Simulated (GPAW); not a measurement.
A calculation with GPAW 26.7.0 of CuO (native input, structure from a POSCAR):

Contents of run.py:

```python
from ase.io import read
from gpaw import PW
from gpaw.dft import DFT

atoms = read('POSCAR')

dft = DFT(atoms,
          mode=PW(800),
          xc='PBE',
          kpts={'size': (10, 10, 10), 'gamma': True},
          occupations={'name': 'fermi-dirac', 'width': 0.05},
          nbands=19,
          convergence={'density': 1e-05, 'energy': 1e-05},
          maxiter=150,
          txt='gpaw.txt')
print(f'Energy: {dft.calculate_energy():.6f} eV')
print('Forces (eV/A):')
print(dft.calculate_forces().round(4))
print('Stress (eV/A^3):', dft.calculate_stress().round(6))
dft.write_gpw_file('gs.gpw')
```

Contents of POSCAR:

```
CuO
1.0
    2.5525506100      0.0000000000      0.0000000000
    0.0000000000      2.5525506100      0.0000000000
    0.0000000000      0.0000000000      2.5525506100
Cu O
1 1
Direct
    0.0000000000      0.0000000000      0.0000000000
    0.5000000000      0.5000000000      0.5000000000
```

Potentials or basis: GPAW PAW data sets (gpaw-data 1.2.1), pw.

Run with:

```console
$ OMP_NUM_THREADS=1 python run.py
```

Measurements of this composition are mostly on another form, of space group No. 15.

**Question.** Write the same calculation in another form: ASE script, structure typed inline.

**Answer.** As run:

Contents of run.py:

```python
from ase import Atoms
from ase.dft.bandgap import bandgap
from ase.io import write
from ase.units import GPa
from gpaw import GPAW, PW

atoms = Atoms(['Cu', 'O'],
              cell=[[2.55255061, 0.0, 0.0],
                    [0.0, 2.55255061, 0.0],
                    [0.0, 0.0, 2.55255061]],
              scaled_positions=[[0.0, 0.0, 0.0],
                                [0.5, 0.5, 0.5]],
              pbc=True)

calc = GPAW(mode=PW(800),
            xc='PBE',
            kpts={'size': (10, 10, 10), 'gamma': True},
            occupations={'name': 'fermi-dirac', 'width': 0.05},
            nbands=19,
            convergence={'density': 1e-05, 'energy': 1e-05},
            maxiter=150,
            txt='gpaw.txt')
atoms.calc = calc
energy = atoms.get_potential_energy()
forces = atoms.get_forces()
stress = atoms.get_stress()
calc.write('gs.gpw')
write('result.traj', atoms)
print(f'Energy: {energy:.6f} eV')
print('Forces (eV/A):')
print(forces.round(4))
print('Stress (GPa):', (stress / GPa).round(3))
print('Fermi level:', round(calc.get_fermi_level(), 4), 'eV')
print(f'Gap: {bandgap(calc)[0]:.4f} eV, direct: {bandgap(calc, direct=True)[0]:.4f} eV')
```

Potentials or basis: GPAW PAW data sets (gpaw-data 1.2.1), pw.

Launch:

```sh
$ OMP_NUM_THREADS=1 python run.py
```

Both were run:

|  | native input, structure from a POSCAR | ASE script, structure typed inline |
| --- | --- | --- |
| Pressure | 22.3 GPa | 22.3 GPa |
| Band gap on the k mesh | none (metal or under the smearing width) | none (metal or under the smearing width) |

Keys that steer only the numerical path or the files written may differ.

Caveat: with this Cu data set, volumes or pressures lay over 1.5 % or 2 GPa off other programs in two to four cells of ten; so large a pressure means that the cell lies far from this level's equilibrium, or that cutoff or potentials fall short; an odd number of electrons without spin polarisation forces a metal; a magnetic or distorted state may lie lower; the run has no spin polarisation; semilocal functionals often make such compounds metallic where correlation or magnetic order opens a gap, which also shifts bond lengths.

Cost: of two timed runs behind this (PBE single point; inputs of 2 atoms), the shorter took 22 s of wall time and the longer 23 s, on one thread of Arm Neoverse V1. The hosts were shared with other jobs.
